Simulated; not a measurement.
HgS, 2 atoms in the cell. It takes space group P-6m2 (No. 187, hexagonal). Conventional cell: a = 3.842 Å, b = 3.842 Å, c = 3.492 Å, α = 90.00°, β = 90.00°, γ = 120.00°. Hg (site symmetry -6m2) has 6 S at 2.82 Å as nearest neighbours. Around S (site symmetry -6m2) lie 6 Hg at 2.82 Å. The cell was built by a generator and needn't be a form met in nature.

```yaml
Program: an electronic-structure code
Task: single point
Functional: HSE06
Potentials_or_basis: built-in PAW
Cutoff: "420 eV (not typed: the program's choice for these potentials)"
k_mesh: 4 × 4 × 4
Occupations: fermi-dirac, width 0.05 eV
Spin: spin-orbit coupling, no magnetisation
```

Hardware: 1 × NVIDIA H100 80GB HBM3 with 2 threads of AMD EPYC 7R13 Processor (Zen 3), with other jobs on the host.

Question: Estimate the wall time of this run.

Answer: Wall time 32 s on 1 × NVIDIA H100 80GB HBM3 with 2 threads of AMD EPYC 7R13 Processor (Zen 3) (shared host), peak memory 1.9 GiB. Counts: scf iterations 20, plane waves 875, k points 12, bands 34.
